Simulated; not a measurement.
Predict the output of the script below (unnamed code's Python interface).

`srcd3.py`
```python
"""Structural preference of SrCd3 among simple prototypes."""

import warnings

import dft as az
import numpy as np
import spglib

SETTINGS = {
    "xc": "LDA",
    "ecut": 500,
    "k_spacing": 0.27,
    "smearing": "fermi_dirac",
    "sigma": 0.1,
}


def reo3(first, second, a):
    return (
        az.Lattice.cubic(a)
        .space_group(221)
        .atom(first, (0, 0, 0))
        .atom(second, (0.5, 0, 0))
    )


def cu3au(A, B, a):
    return (
        az.Lattice.cubic(a)
        .space_group(221)
        .atom(A, (0, 0, 0))
        .atom(B, (0, 0.5, 0.5))
    )


def fe3al(first, second, a):
    return (
        az.Lattice.fcc(a)
        .space_group(225)
        .atom(first, (0, 0, 0))
        .atom(second, (0.5, 0.5, 0.5))
        .atom(second, (0.25, 0.25, 0.25))
        .primitive()
    )


def solve(name, crystal, relax=True):
    calc = (
        crystal.calculation()
        .functional(SETTINGS["xc"])
        .basis(SETTINGS["ecut"])
        .kpoints(spacing=SETTINGS["k_spacing"])
        .occupations(SETTINGS["smearing"], width=SETTINGS["sigma"])
        .stress()
        .band_table()
    )
    if relax:
        calc = calc.relax(force_tolerance=0.02, max_steps=60, cell=True)
    return calc.run()

def bulk_modulus(name, outcome, step=0.01):
    # B = -V dP/dV from the pressures of two uniformly scaled cells, atoms held at their fractions
    pressure = []
    for factor in (1 - step, 1.0, 1 + step):
        cell = az.Crystal(lattice=az.Lattice.of(outcome.lattice.cell_ang * factor ** (1 / 3)))
        for site in outcome.report["lattice"]["sites"]:
            cell = cell.atom(site["symbol"], site["position_frac"])
        pressure.append(np.trace(solve(name, cell, relax=False).report["stress_gpa"]) / 3)
    slope, bend = (pressure[0] - pressure[2]) / (2 * step), abs(pressure[0] + pressure[2] - 2 * pressure[1])
    # a jump of mesh or basis between the cells shows as a kink: no modulus then
    return float(slope) if bend < 12 * step**2 * abs(slope) + 0.15 and abs(pressure[1]) < 1.5 else float("nan")


def space_group(outcome):
    sites = outcome.report["lattice"]["sites"]
    kinds = sorted({site["symbol"] for site in sites})
    cell = (outcome.lattice.cell_ang, [site["position_frac"] for site in sites], [kinds.index(site["symbol"]) for site in sites])
    return spglib.get_spacegroup(cell, symprec=0.01)


def volume_per_atom(outcome):
    return abs(np.linalg.det(outcome.lattice.cell_ang)) / len(outcome.lattice.sites)


def main() -> None:
    # starting lattice constants are rough guesses; the relaxation finds the rest
    warnings.simplefilter("ignore")

    phases = {}
    phases["ReO3"] = reo3("Sr", "Cd", 5.11)
    phases["Cu3Au"] = cu3au("Sr", "Cd", 4.69)
    phases["Fe3Al"] = fe3al("Sr", "Cd", 7.44)

    done = {}
    for name, crystal in phases.items():
        try:
            done[name] = solve(name, crystal)
        except az.NonConvergedError as error:
            print(name, "did not converge:", str(error)[:120])

    energy = {name: o.report["energy_sigma0_ev"] / len(o.lattice.sites) for name, o in done.items()}
    lowest = min(energy.values())
    rows = [(name, len(o.lattice.sites), 1000 * (energy[name] - lowest), space_group(o), volume_per_atom(o), bulk_modulus(name, o)) for name, o in done.items()]
    rows.sort(key=lambda row: row[2])
    print("     phase       atoms  dE (meV/atom)  space group  V (A^3/atom)     B (GPa)")
    for row in rows:
        print(f"{str(row[0]):>10}  {row[1]:10d}  {row[2]:13.1f}  {str(row[3]):>11}  {row[4]:12.3f}  {row[5]:10.0f}")


if __name__ == "__main__":
    main()
```

```console
$ python srcd3.py
     phase       atoms  dE (meV/atom)  space group  V (A^3/atom)     B (GPa)
     Fe3Al           4            0.0  Fm-3m (225)        23.286          50
     Cu3Au           4           87.6  Pm-3m (221)        25.040          45
      ReO3           4         1155.4  Pm-3m (221)        66.426           5
```

Notes:
- For the metals among these phases the mesh is modest: differences between phases can be off by up to 40 meV an atom.
- Pressure is positive in compression.
- The cells are built on prototypes, so most aren't the phase found in nature. Rows bear the name of their start, and a relaxation keeps or raises the symmetry. Differences under about 40 meV an atom lie within the error of mesh and functional.
- Hardware and time: 73 s on 1 thread of Intel(R) Xeon(R) 6975P-C (Granite Rapids), with other jobs on the host, peak memory 0.6 GiB.
